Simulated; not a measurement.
Calculation for zincblende GaAs (110), 2 layers: DFT, PBE, all-electron LAPW, scalar-relativistic.

The slab is cut from a bulk crystal relaxed on PAW files (its atoms may have been relaxed since), whose type needn't be the stable one.

Command: `dft run input.yaml --threads 1 --pin off --max-ram 3584MiB --backend cpu --events-out ev --progress --plain --runs-dir out` It took 4.5 min on 1 thread of Arm Neoverse V2, on a shared host, peak memory 2 GiB.

```yaml
crystal:
  lattice:
    - [4.0620561046, 0.0, 0.0]
    - [0.0, 5.7446148342, 0.0]
    - [0.0, 0.0, 18.031]
  atoms:
    - { symbol: Ga, position: [0.0, 0.875, 0.4436795504] }
    - { symbol: As, position: [0.5, 0.625, 0.4436795504] }
    - { symbol: Ga, position: [0.5, 0.375, 0.5563204496] }
    - { symbol: As, position: [0.0, 0.125, 0.5563204496] }
kpoints:
  mp_grid: { grid: [8, 5, 1] }
scf:
  occupations: { method: fermi_dirac, width: 0.02 }
hamiltonian:
  xc: pbe
  pseudopotentials: { kind: all_electron, lapw: { basis_error: 0.001 } }
output:
  forces: true
  stress: true
  eigenvalues: true
  populations: true
  dos: { projected: true, de: 0.2, e_range: [-14, 8] }
efield:
  axis: 3
  amplitude: 0
  dipole_correction: true
```

Output:

```
Ga: projections on atomic orbitals take those of the free atom 1s2 2s2 2p6 3s2 3p6 3d10 4s2 4p1, of charge +0.00 (hamiltonian.pseudopotentials.projection_atoms)
As: projections on atomic orbitals take those of the free atom 1s2 2s2 2p6 3s2 3p6 3d10 4s2 4p3, of charge +0.00 (hamiltonian.pseudopotentials.projection_atoms)
LAPW: plane waves up to 8.923 Å⁻¹, error target 1.0e-3 eV per atom; small_component_spin mean_spin; Ga in spheres of 1.254 Å, 21 of its electrons in bands, Dirac shells []; As in spheres of 1.233 Å, 23 of its electrons in bands, Dirac shells [] (how accurate: hamiltonian.pseudopotentials.lapw.basis_error, Limitations)
Engine: dft
Pseudopotentials: kind: all_electron
Pseudopotential: Ga, LAPW, valence charge 21, lapw/all_electron/scalar/gaussian/Ga, Koelling and Harmon's equation, gaussian nucleus
Pseudopotential: As, LAPW, valence charge 23, lapw/all_electron/scalar/gaussian/As, Koelling and Harmon's equation, gaussian nucleus
Functional definition: PBE
  parameter kappa = 0.804
  parameter beta = 0.06672455060314922
  exchange = pbe_x(kappa = kappa, mu = beta*pi^2/3)
  correlation = pbe_c(beta = beta)
Crystal: 4 atoms, lattice volume = 420.752 Å³
Basis set: ecut = 303.364898504501 eV, 5025 PW (Γ), exchange–correlation at level 2
Bands: 53, of which v1, the nominal top of the filled ones, is band 44 counted from 1 (43 counted from 0)
Symmetry: 2 space group operations
k-points: 15 of 40 (time reversal used)
Non-local potential: Ga, projectors of the file, none
Non-local potential: As, projectors of the file, none
Initial density: superposition of atomic densities (neutral atoms: chi_scale 0, normalization atom)
Initial wavefunctions: plane waves of lowest kinetic energy (no species holds an atomic orbital)
Functional: x = pbe(κ = 0.804, μ = 0.2195149727645171), c = pbe(β = 0.06672455060314922)
iter 1 solved again at ethr=2.86e-3 eV; its pass at ethr=1.00e-1 eV (dr2=2.52e0 eV) is discarded
SCF iter   1: F=—  HF=-228847.386131 eV  |F-HF|=—  |Δ(HF+E_count)|=         —  Δρ=1.52e-2  dr2=2.52e0  ethr=2.86e-3  p=-0.000 e·Å  D=-7.57e-15 V/Å  ΔV_dip=0.00 eV  dr2_dipole=3.08e-13  V_vac-E_F(+/−)=5.71/5.71 eV  ⟨swp⟩=2.5  Hψ=5006  notcnv=0
efield: sawtooth ramp at fractional position 0.9500 (placed from the atoms, in the widest stretch of the axis that holds none; the zero of the levels goes with the place), width 0.1000; the density the first Hamiltonian is built on has a dipole p = -0.000 e·Å; the dipole correction subtracts the counter field D = -5.27e-15 V/Å, which shifts the + side's vacuum level by +0.00 eV against the − side's; the planar-averaged density in the ramp window peaks in size at 2.2e-6 e/Å³
preconditioner: auto → Resta (q_TF=auto, 2.102 Å⁻¹)  ε∞=1.6  [insulator: Δε(μ)=1.529 eV  Ē_g=14.179 eV  σ=0.020 eV  W_gap=1.00  n_scr=72 (ndim 8)  ℏωp=10.9 eV  f_vac=0.702  D(μ)=0.00/eV (n_scr^D=0)  ε∞_Penn≈1.6  vacuum switching on, ρ_ref=1.5e-2 e/Å³]
iter 2 solved again at ethr=1.95e-4 eV; its pass at ethr=2.86e-3 eV (dr2=1.71e-1 eV) is discarded
SCF iter   2: F=—  HF=-228846.728670 eV  |F-HF|=—  |Δ(HF+E_count)|=   6.57e-1  Δρ=5.54e-3  dr2=1.72e-1  ethr=1.95e-4  p=-0.000 e·Å  D=-1.97e-7 V/Å  ΔV_dip=0.00 eV  dr2_dipole=8.36e-13  V_vac-E_F(+/−)=4.74/4.74 eV  ⟨swp⟩=2.3  Hψ=4311  notcnv=0
SCF iter   3: F=—  HF=-228846.677558 eV  |F-HF|=—  |Δ(HF+E_count)|=   5.11e-2  Δρ=3.01e-3  dr2=5.11e-2  ethr=1.95e-4  p=0.000 e·Å  D=8.73e-8 V/Å  ΔV_dip=-0.00 eV  dr2_dipole=7.67e-14  V_vac-E_F(+/−)=4.58/4.58 eV  ⟨swp⟩=3.0  Hψ=2447  notcnv=0
SCF iter   4: F=—  HF=-228846.675498 eV  |F-HF|=—  |Δ(HF+E_count)|=         —  Δρ=1.31e-3  dr2=1.21e-2  ethr=5.81e-5  p=0.000 e·Å  D=3.61e-9 V/Å  ΔV_dip=-0.00 eV  dr2_dipole=2.26e-12  V_vac-E_F(+/−)=4.47/4.47 eV  ⟨swp⟩=2.9  Hψ=2388  notcnv=0
the basis was enlarged: its passes take 377.5 KiB over the memory plan, 1 of 1 planned eigensolver slots
SCF iter   5: F=—  HF=-228846.670213 eV  |F-HF|=—  |Δ(HF+E_count)|=   5.28e-3  Δρ=3.14e-4  dr2=4.71e-4  ethr=1.37e-5  p=-0.000 e·Å  D=-4.84e-7 V/Å  ΔV_dip=0.00 eV  dr2_dipole=1.10e-11  V_vac-E_F(+/−)=4.35/4.35 eV  ⟨swp⟩=3.0  Hψ=2491  notcnv=0
SCF iter   6: F=—  HF=-228846.670318 eV  |F-HF|=—  |Δ(HF+E_count)|=   1.05e-4  Δρ=8.19e-5  dr2=3.56e-5  ethr=5.35e-7  p=0.000 e·Å  D=1.03e-6 V/Å  ΔV_dip=-0.00 eV  dr2_dipole=9.81e-11  V_vac-E_F(+/−)=4.33/4.33 eV  ⟨swp⟩=3.0  Hψ=2316  notcnv=0
SCF iter   7: F=—  HF=-228846.670342 eV  |F-HF|=—  |Δ(HF+E_count)|=   2.39e-5  Δρ=2.41e-5  dr2=3.18e-6  ethr=4.05e-8  p=-0.000 e·Å  D=-2.38e-6 V/Å  ΔV_dip=0.00 eV  dr2_dipole=5.92e-10  V_vac-E_F(+/−)=4.33/4.33 eV  ⟨swp⟩=3.0  Hψ=2351  notcnv=0
SCF iter   8: F=—  HF=-228846.670346 eV  |F-HF|=—  |Δ(HF+E_count)|=   4.08e-6  Δρ=6.79e-6  dr2=2.95e-7  ethr=3.62e-9  p=0.000 e·Å  D=9.63e-6 V/Å  ΔV_dip=-0.00 eV  dr2_dipole=9.46e-9  V_vac-E_F(+/−)=4.33/4.33 eV  ⟨swp⟩=3.0  Hψ=2342  notcnv=0
SCF iter   9: F=—  HF=-228846.670347 eV  |F-HF|=—  |Δ(HF+E_count)|=   3.93e-7  Δρ=3.46e-6  dr2=3.96e-7  ethr=3.35e-10  p=-0.000 e·Å  D=-3.18e-5 V/Å  ΔV_dip=0.00 eV  dr2_dipole=1.03e-7  V_vac-E_F(+/−)=4.33/4.33 eV  ⟨swp⟩=3.0  Hψ=2341  notcnv=0
SCF iter  10: F=—  HF=-228846.670347 eV  |F-HF|=—  |Δ(HF+E_count)|=   2.56e-9  Δρ=2.95e-6  dr2=3.37e-7  ethr=3.35e-10  p=0.000 e·Å  D=2.95e-5 V/Å  ΔV_dip=-0.00 eV  dr2_dipole=8.88e-8  V_vac-E_F(+/−)=4.33/4.33 eV  ⟨swp⟩=3.0  Hψ=2303  notcnv=0
SCF iter  11: F=-228846.670346 eV  HF=-228846.670347 eV  |F-HF|=6.29e-8  |Δ(HF+E_count)|=   2.36e-8  Δρ=1.26e-6  dr2=5.70e-8  ethr=3.35e-10  p=0.000 e·Å  D=1.21e-5 V/Å  ΔV_dip=-0.00 eV  dr2_dipole=1.49e-8  V_vac-E_F(+/−)=4.33/4.33 eV  ⟨swp⟩=2.0  Hψ=2223  notcnv=0
SCF 1 converged in 11 iterations: F = -228846.670346 eV  dr2 = 5.70e-8
SCF converged after 11 iterations
Free energy (F): -228846.670346 eV
Harris-Foulkes:  -228846.670347 eV  (|F-HF|=6.29e-8)
Internal energy: -228846.670346 eV  (E = F + TS)
E sigma→0 (E₀):  -228846.670346 eV
Fermi energy:    -1.384993 eV
Dipole field:    D = 0.000012 V/Å  (p = 0.000028 e·Å, saw-weighted, corrected)
Work function:   Φ+ = 4.3302 eV   Φ− = 4.3304 eV
Levels:          The Fermi level and band energies are counted from a zero that moves with the ramp; work functions are not
--- Per-component energies (eV) ---
  E_band       = -5182.343507
  E_kinetic    = 233669.284949
  E_xc         = -8679.138802
  E_efield     = 0.000000  (sawtooth field / dipole correction)
  E_electrostatic = -453836.816494  (all electrons and nuclei)
  E_smearing   = -0.000000  (= −TS)
  E_closure    = 0.000000  (closes the sum)
  E_atoms      = -228832.406945  (free atoms, spherical and without spin; not in F)
  Σ components = -228846.670346   (vs F -228846.670346, Δ=0.00e0)
  Basis errors (estimates in eV, not in F): energy 5.1e-4 per atom: plane waves 4.6e-4 (2.8e-4 summed), levels above the bands 4.9e-126, relativity 5.1e-8, radial functions 4.4e-5, core shells 4.5e-10; eigenvalues (radial functions only) 8.7e-7; not estimated: angular momenta, meshes, grids; target (lapw.basis_error) 1.0e-3; muffin-tin radii Ga 1.254 Å, As 1.233 Å
--- Forces (eV/Å), atoms counted from 1 ---
  atom   1  Ga     0.00000000    -0.35397648     0.93446171
  atom   2  As     0.00000000     0.35398721    -0.41233613
  atom   3  Ga     0.00000000    -0.35412345    -0.93447814
  atom   4  As     0.00000000     0.35411301     0.41243553
  max |Σ_I F_I| component: 8.30e-5 eV/Å
--- Stress (GPa, compression-positive) ---
       -0.398655       0.000000       0.000000
        0.000000      -0.617961       0.000037
        0.000000       0.000037      -0.402889
  P = ⅓ Tr σ = -0.4732 GPa (-4.732 kbar)
--- Band table (eV; the first three rows and the last of 15) ---
  k-point 0: bands = ["-186.0654", "-186.0652", "-145.1721", "-145.1719", "-129.4575", "-129.4573", "-129.4405", "-129.4403", "-129.4113", "-129.4111", "-95.9933", "-95.9931", "-95.8704", "-95.8703", "-95.8466", "-95.8465", "-36.4999", "-36.4993", "-36.4936", "-36.4933", "-36.4630", "-36.4627", "-36.4532", "-36.4530", "-36.4464", "-36.4459", "-16.3691", "-16.3417", "-16.3301", "-16.3074", "-16.2833", "-16.2821", "-16.2322", "-16.2181", "-16.2097", "-16.2041", "-12.8584", "-11.4796", "-7.2626", "-4.2535", "-3.6515", "-3.1545", "-3.1494", "-1.8251", "-0.6427", "0.5918", "1.0266", "1.7572", "2.0757", "2.7395", "3.2345", "3.3475", "3.7937"]
  k-point 1: bands = ["-186.0654", "-186.0652", "-145.1721", "-145.1719", "-129.4575", "-129.4573", "-129.4405", "-129.4403", "-129.4113", "-129.4111", "-95.9933", "-95.9931", "-95.8704", "-95.8703", "-95.8466", "-95.8465", "-36.4998", "-36.4993", "-36.4936", "-36.4933", "-36.4630", "-36.4627", "-36.4532", "-36.4530", "-36.4463", "-36.4459", "-16.3669", "-16.3447", "-16.3277", "-16.3093", "-16.2833", "-16.2824", "-16.2303", "-16.2167", "-16.2122", "-16.2054", "-12.7513", "-11.6462", "-7.0967", "-5.0039", "-3.0422", "-2.9778", "-2.8820", "-1.9757", "-0.5335", "0.1285", "1.0396", "1.3933", "2.4131", "2.9200", "3.4715", "3.6899", "3.9794"]
  k-point 2: bands = ["-186.0654", "-186.0652", "-145.1721", "-145.1719", "-129.4575", "-129.4573", "-129.4405", "-129.4403", "-129.4113", "-129.4111", "-95.9933", "-95.9931", "-95.8704", "-95.8703", "-95.8466", "-95.8465", "-36.4997", "-36.4994", "-36.4936", "-36.4933", "-36.4629", "-36.4627", "-36.4532", "-36.4530", "-36.4462", "-36.4460", "-16.3607", "-16.3522", "-16.3216", "-16.3145", "-16.2833", "-16.2829", "-16.2251", "-16.2183", "-16.2131", "-16.2088", "-12.4524", "-12.0363", "-6.6272", "-5.9054", "-2.7456", "-2.3413", "-2.2959", "-2.2877", "-0.6793", "-0.6306", "1.2099", "1.2393", "2.9829", "3.4104", "3.7225", "3.8835", "4.1654"]
  k-point 14: bands = ["-186.0654", "-186.0652", "-145.1721", "-145.1719", "-129.4575", "-129.4573", "-129.4405", "-129.4403", "-129.4113", "-129.4111", "-95.9933", "-95.9931", "-95.8704", "-95.8703", "-95.8467", "-95.8465", "-36.4990", "-36.4988", "-36.4939", "-36.4937", "-36.4629", "-36.4627", "-36.4535", "-36.4533", "-36.4457", "-36.4455", "-16.3507", "-16.3507", "-16.3176", "-16.3175", "-16.2961", "-16.2961", "-16.2350", "-16.2348", "-16.1926", "-16.1925", "-11.4686", "-11.4685", "-7.4921", "-7.4920", "-3.6085", "-3.6085", "-2.9772", "-2.9772", "-0.2584", "-0.2584", "2.2311", "2.2311", "3.8009", "3.8009", "4.6950", "4.6950", "5.4269"]
--- Löwdin populations: 4 sites ---
  site symbol       q [e]
     0     Ga     30.8396
     1     As     33.0965
     2     Ga     30.8397
     3     As     33.0966
  spilling = 0.000997 (of n_electrons = 128.000000)
```

populations.tsv:

```
# site	symbol	l	j	q
# orbitals = lowdin
# n_electrons = 128.000000
# spilling = 0.000997
# projection_atom_Ga: 1s2 2s2 2p6 3s2 3p6 3d10 4s2 4p1
# projection_atom_As: 1s2 2s2 2p6 3s2 3p6 3d10 4s2 4p3
0	Ga	0_1S	-	1.999994
0	Ga	0_2S	-	1.999700
0	Ga	0_3S	-	1.992731
0	Ga	0_4S	-	1.274937
0	Ga	1_2P	-	5.999995
0	Ga	1_3P	-	5.998017
0	Ga	1_4P	-	1.582188
0	Ga	2_3D	-	9.992062
1	As	0_1S	-	1.999989
1	As	0_2S	-	1.999475
1	As	0_3S	-	1.988786
1	As	0_4S	-	1.613214
1	As	1_2P	-	5.999993
1	As	1_3P	-	5.997922
1	As	1_4P	-	3.498653
1	As	2_3D	-	9.998432
2	Ga	0_1S	-	1.999994
2	Ga	0_2S	-	1.999700
2	Ga	0_3S	-	1.992731
2	Ga	0_4S	-	1.274950
2	Ga	1_2P	-	5.999995
2	Ga	1_3P	-	5.998017
2	Ga	1_4P	-	1.582238
2	Ga	2_3D	-	9.992062
3	As	0_1S	-	1.999989
3	As	0_2S	-	1.999475
3	As	0_3S	-	1.988786
3	As	0_4S	-	1.613217
3	As	1_2P	-	5.999993
3	As	1_3P	-	5.997922
3	As	1_4P	-	3.498740
3	As	2_3D	-	9.998432
```

Next run (atoms relaxed), as changes to the input before:

```diff
   atoms:
-    - { symbol: Ga, position: [0.0, 0.875, 0.4436795504] }
-    - { symbol: As, position: [0.5, 0.625, 0.4436795504] }
-    - { symbol: Ga, position: [0.5, 0.375, 0.5563204496] }
-    - { symbol: As, position: [0.0, 0.125, 0.5563204496] }
+    - { symbol: Ga, position: [0.0, 0.837799009, 0.4839324586] }
+    - { symbol: As, position: [0.5, 0.6621985434, 0.4299941212] }
+    - { symbol: Ga, position: [0.5, 0.3378020738, 0.5160683912] }
+    - { symbol: As, position: [0.0, 0.1622003738, 0.570005029] }
 kpoints:
   eigenvalues: true
-  populations: true
-  dos: { projected: true, de: 0.2, e_range: [-14, 8] }
+relax:
+  f_tol: 0.01
+  max_steps: 12
 efield:
```

Command: `dft run input.yaml --threads 1 --pin off --max-ram 3584MiB --backend cpu --events-out ev --progress --plain --runs-dir out` It took 7.2 min on 1 thread of Arm Neoverse V2, with other jobs on the host, peak memory 2.4 GiB.

Results part of the output:

```
SCF converged after 5 iterations
Free energy (F): -228847.680524 eV
Harris-Foulkes:  -228847.680524 eV  (|F-HF|=1.11e-9)
Internal energy: -228847.680524 eV  (E = F + TS)
E sigma→0 (E₀):  -228847.680524 eV
Fermi energy:    -1.391121 eV
Dipole field:    D = -0.000004 V/Å  (p = -0.000009 e·Å, saw-weighted, corrected)
Work function:   Φ+ = 4.4739 eV   Φ− = 4.4738 eV
Levels:          The Fermi level and band energies are counted from a zero that moves with the ramp; work functions are not
--- Per-component energies (eV) ---
  E_band       = -5206.228619
  E_kinetic    = 233671.702552
  E_xc         = -8680.627931
  E_efield     = 0.000000  (sawtooth field / dipole correction)
  E_electrostatic = -453838.755145  (all electrons and nuclei)
  E_smearing   = -0.000000  (= −TS)
[... lines left out ...]
       -0.819361       0.000000       0.000000
        0.000000       0.015786      -0.000043
        0.000000      -0.000043       0.001882
  P = ⅓ Tr σ = -0.2672 GPa (-2.672 kbar)
--- Band table (eV; the first three rows and the last of 15) ---
  k-point 0: bands = ["-186.2540", "-186.2540", "-145.4637", "-145.4637", "-129.6375", "-129.6375", "-129.6299", "-129.6298", "-129.6083", "-129.6082", "-96.3032", "-96.3031", "-96.1430", "-96.1429", "-96.1394", "-96.1393", "-36.6855", "-36.6848", "-36.6747", "-36.6746", "-36.6617", "-36.6616", "-36.6478", "-36.6476", "-36.6455", "-36.6453", "-16.7157", "-16.6480", "-16.5954", "-16.5874", "-16.5823", "-16.5670", "-16.5588", "-16.5509", "-16.5089", "-16.4825", "-13.2121", "-11.9547", "-7.0690", "-5.3378", "-3.8177", "-3.6532", "-3.1957", "-2.1382", "-0.3967", "-0.1376", "0.3546", "2.2120", "2.6922", "3.0028", "3.3559", "3.4055", "3.4668"]
  k-point 1: bands = ["-186.2540", "-186.2540", "-145.4637", "-145.4637", "-129.6375", "-129.6375", "-129.6299", "-129.6298", "-129.6083", "-129.6082", "-96.3032", "-96.3031", "-96.1430", "-96.1429", "-96.1393", "-96.1393", "-36.6854", "-36.6848", "-36.6747", "-36.6746", "-36.6617", "-36.6616", "-36.6477", "-36.6476", "-36.6455", "-36.6453", "-16.7102", "-16.6559", "-16.5928", "-16.5833", "-16.5825", "-16.5608", "-16.5607", "-16.5460", "-16.5145", "-16.4900", "-13.1109", "-12.0972", "-7.0223", "-5.6691", "-3.5327", "-3.4548", "-2.9840", "-2.3149", "-0.4923", "-0.0371", "0.4958", "1.9271", "2.6579", "3.1369", "3.3314", "3.5414", "3.7114"]
  k-point 2: bands = ["-186.2540", "-186.2540", "-145.4637", "-145.4637", "-129.6375", "-129.6375", "-129.6299", "-129.6298", "-129.6083", "-129.6082", "-96.3032", "-96.3031", "-96.1430", "-96.1429", "-96.1393", "-96.1393", "-36.6852", "-36.6850", "-36.6747", "-36.6746", "-36.6617", "-36.6616", "-36.6477", "-36.6476", "-36.6454", "-36.6453", "-16.6952", "-16.6747", "-16.5872", "-16.5832", "-16.5744", "-16.5662", "-16.5465", "-16.5309", "-16.5289", "-16.5091", "-12.8298", "-12.4449", "-6.7794", "-6.2821", "-3.1981", "-2.7941", "-2.7376", "-2.6702", "-0.6302", "-0.2918", "1.0549", "1.7373", "2.9259", "3.0586", "3.6032", "3.8161", "3.9347"]
  k-point 14: bands = ["-186.2540", "-186.2540", "-145.4637", "-145.4637", "-129.6375", "-129.6375", "-129.6299", "-129.6298", "-129.6083", "-129.6082", "-96.3031", "-96.3031", "-96.1430", "-96.1429", "-96.1393", "-96.1393", "-36.6842", "-36.6842", "-36.6750", "-36.6749", "-36.6621", "-36.6620", "-36.6476", "-36.6476", "-36.6451", "-36.6451", "-16.6724", "-16.6724", "-16.6011", "-16.6011", "-16.5786", "-16.5786", "-16.5558", "-16.5558", "-16.4899", "-16.4899", "-11.8403", "-11.8403", "-7.8806", "-7.8806", "-3.9385", "-3.9385", "-3.4278", "-3.4277", "0.6457", "0.6457", "1.1006", "1.1006", "3.7212", "3.7212", "4.8650", "4.8651", "5.3498"]
--- Relaxed structure (2 steps of the walk, 2 accepted, 0 SCFs on fresh bases) ---
  F+E_penalty+E_count = -228847.68052360 eV   max|allowed force component| = 1.023e-3 eV/Å
  atoms:
    - { symbol: Ga, position: [0.0, 0.8377990090000001, 0.48393245860000006] }
    - { symbol: As, position: [0.5, 0.6621985434, 0.4299941212] }
    - { symbol: Ga, position: [0.5, 0.33780207380000005, 0.5160683912] }
    - { symbol: As, position: [0.0, 0.16220037380000002, 0.570005029] }
```

Next run (vacuum of 11 Å), as changes to the input before:

```diff
-    - [0.0, 0.0, 18.031]
+    - [0.0, 0.0, 13.5245]
   atoms:
-    - { symbol: Ga, position: [0.0, 0.837799009, 0.4839324586] }
-    - { symbol: As, position: [0.5, 0.6621985434, 0.4299941212] }
-    - { symbol: Ga, position: [0.5, 0.3378020738, 0.5160683912] }
-    - { symbol: As, position: [0.0, 0.1622003738, 0.570005029] }
+    - { symbol: Ga, position: [0.0, 0.837799009, 0.4785791581] }
+    - { symbol: As, position: [0.5, 0.6621985434, 0.4066680218] }
+    - { symbol: Ga, position: [0.5, 0.3378020738, 0.521423108] }
+    - { symbol: As, position: [0.0, 0.1622003738, 0.5933319782] }
 kpoints:
   eigenvalues: true
-relax:
-  f_tol: 0.01
-  max_steps: 12
 efield:
```

Command: `dft run input.yaml --threads 1 --pin off --max-ram 3584MiB --backend cpu --events-out ev --progress --plain --runs-dir out` It took 3.7 min on 1 thread of Arm Neoverse V2, with other jobs on the host, peak memory 0.71 GiB.

Results part of the output:

```
WARN: efield: at this solve's end the planar-averaged density reaches 1.60e-5 e/Å³ inside the ramp window [0.8761, 0.1239] (bound 1e-5 e/Å³); the window's nearer edge stands 3.82 Å from this solve's nearest atom along the axis. Its work functions, free energy, forces, stress, dipole, levels and responses can be off, and this figure does not tell by how much. A short vacuum, a low `basis.ecutwfc` or `basis.ecutrho_ratio` and negative occupations (`scf.occupations.method`) can put density there. See the manual's quickstart, § The vacuum guard
SCF 1 converged in 10 iterations: F = -228847.680595 eV  dr2 = 1.60e-8
SCF converged after 10 iterations
Free energy (F): -228847.680595 eV
Harris-Foulkes:  -228847.680595 eV  (|F-HF|=3.38e-9)
Internal energy: -228847.680595 eV  (E = F + TS)
E sigma→0 (E₀):  -228847.680595 eV
Fermi energy:    -0.363981 eV
Dipole field:    D = 0.000008 V/Å  (p = 0.000014 e·Å, saw-weighted, corrected)
Work function:   Φ+ = 4.4739 eV   Φ− = 4.4740 eV
Levels:          The Fermi level and band energies are counted from a zero that moves with the ramp; work functions are not
[... lines left out ...]
  max |Σ_I F_I| component: 3.26e-5 eV/Å
--- Stress (GPa, compression-positive) ---
       -1.092410      -0.000000      -0.000000
       -0.000000       0.021069      -0.000043
       -0.000000      -0.000043       0.002362
  P = ⅓ Tr σ = -0.3563 GPa (-3.563 kbar)
--- Band table (eV; the first three rows and the last of 15) ---
  k-point 0: bands = ["-185.2269", "-185.2268", "-144.4366", "-144.4365", "-128.6104", "-128.6103", "-128.6028", "-128.6026", "-128.5811", "-128.5810", "-95.2761", "-95.2760", "-95.1159", "-95.1158", "-95.1122", "-95.1122", "-35.6584", "-35.6576", "-35.6476", "-35.6475", "-35.6346", "-35.6345", "-35.6206", "-35.6204", "-35.6183", "-35.6181", "-15.6886", "-15.6209", "-15.5683", "-15.5603", "-15.5552", "-15.5399", "-15.5317", "-15.5238", "-15.4818", "-15.4554", "-12.1849", "-10.9276", "-6.0419", "-4.3107", "-2.7905", "-2.6260", "-2.1686", "-1.1110", "0.6306", "0.8874", "1.3822", "3.2142", "3.9140", "4.0210", "4.3977", "4.4940", "4.5201"]
  k-point 1: bands = ["-185.2269", "-185.2268", "-144.4366", "-144.4365", "-128.6104", "-128.6103", "-128.6028", "-128.6026", "-128.5811", "-128.5810", "-95.2761", "-95.2760", "-95.1159", "-95.1158", "-95.1122", "-95.1122", "-35.6583", "-35.6577", "-35.6476", "-35.6475", "-35.6346", "-35.6345", "-35.6206", "-35.6204", "-35.6183", "-35.6181", "-15.6831", "-15.6288", "-15.5657", "-15.5562", "-15.5554", "-15.5337", "-15.5336", "-15.5188", "-15.4874", "-15.4629", "-12.0838", "-11.0701", "-5.9951", "-4.6420", "-2.5055", "-2.4277", "-1.9569", "-1.2878", "0.5349", "0.9889", "1.5232", "2.9367", "3.8068", "4.1392", "4.3857", "4.5686", "4.9728"]
  k-point 2: bands = ["-185.2269", "-185.2268", "-144.4366", "-144.4365", "-128.6104", "-128.6103", "-128.6028", "-128.6026", "-128.5811", "-128.5810", "-95.2761", "-95.2760", "-95.1158", "-95.1158", "-95.1122", "-95.1122", "-35.6581", "-35.6579", "-35.6476", "-35.6475", "-35.6346", "-35.6345", "-35.6206", "-35.6204", "-35.6183", "-35.6182", "-15.6681", "-15.6476", "-15.5601", "-15.5561", "-15.5473", "-15.5391", "-15.5194", "-15.5037", "-15.5018", "-15.4820", "-11.8027", "-11.4177", "-5.7523", "-5.2550", "-2.1709", "-1.7670", "-1.7105", "-1.6431", "0.3969", "0.7353", "2.0819", "2.7587", "4.0255", "4.0584", "4.6117", "4.8432", "4.9441"]
  k-point 14: bands = ["-185.2269", "-185.2268", "-144.4366", "-144.4365", "-128.6104", "-128.6103", "-128.6028", "-128.6026", "-128.5811", "-128.5810", "-95.2761", "-95.2760", "-95.1158", "-95.1158", "-95.1122", "-95.1122", "-35.6571", "-35.6570", "-35.6479", "-35.6477", "-35.6350", "-35.6348", "-35.6205", "-35.6204", "-35.6180", "-35.6179", "-15.6453", "-15.6453", "-15.5740", "-15.5740", "-15.5514", "-15.5514", "-15.5287", "-15.5287", "-15.4627", "-15.4627", "-10.8132", "-10.8131", "-6.8535", "-6.8534", "-2.9114", "-2.9114", "-2.4006", "-2.4006", "1.6728", "1.6728", "2.1276", "2.1277", "4.7469", "4.7469", "5.9055", "5.9056", "6.3100"]
```

The program warned of electron density in the middle of the vacuum in some runs, so work functions there carry some error.
